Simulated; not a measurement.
# Structure optimisation: beryllium, dhcp

The calculation used an electronic-structure code, DFT, PBE, plane waves (420 eV) with PAW, scalar-relativistic.

k-point mesh 16×16×5, Fermi-Dirac smearing 0.1 eV, no spin polarisation. Cell and atoms relax.

Starting structure:

```yaml
crystal:
  lattice:
    - [2.2554104699, 0.0, 0.0]
    - [-1.127705235, 1.9532427629, 0.0]
    - [0.0, 0.0, 7.3661705948]
  atoms:
    - { symbol: Be, position: [0.0, 0.0, 0.0] }
    - { symbol: Be, position: [0.0, 0.0, 0.5] }
    - { symbol: Be, position: [0.3333333333, 0.6666666667, 0.25] }
    - { symbol: Be, position: [0.6666666667, 0.3333333333, 0.75] }
hamiltonian:
  xc: pbe
  pseudopotentials:
    kind: paw
    paw:
      Be: "pseudopotentials/Be.paw"
basis:
  ecutwfc: 420
  fft_grid_basis: typed
kpoints:
  mp_grid: { grid: [16, 16, 5], shift: [0, 0, 0] }
magnetization:
  spin_polarized: false
scf:
  occupations: { method: fermi_dirac, width: 0.1 }
relax:
  max_steps: 60
  f_tol: 0.01
  cell: {}
```

Question: What cell does the relaxation end in?

Answer: P6_3/mmc with a = 2.255 Å, c = 7.178 Å (c/a = 3.183); 7.90 Å³ per atom against 8.11 at the start (-2.6 %).

Question: How much energy does the relaxation gain?

Answer: 6.4 meV per atom.

Path of the relaxation (the plane waves are chosen anew near the end, which can shift the energy a little):

```
step  E − E(final) (meV/atom)  V (Å³/atom)  P (GPa)  max force (eV/Å)
   0                     6.39        8.113    -3.24             0.000
   1                     0.27        7.979    -1.17             0.000
   2                    -0.02        7.919    -0.27             0.000
   3                    -0.05        7.901    -0.01             0.000
   4                     0.00        7.901    -0.01             0.000
```

Time and hardware: the PBE relaxation behind this (4 atoms in its input) took 10 s on one thread (processor not recorded). The program was a development build.
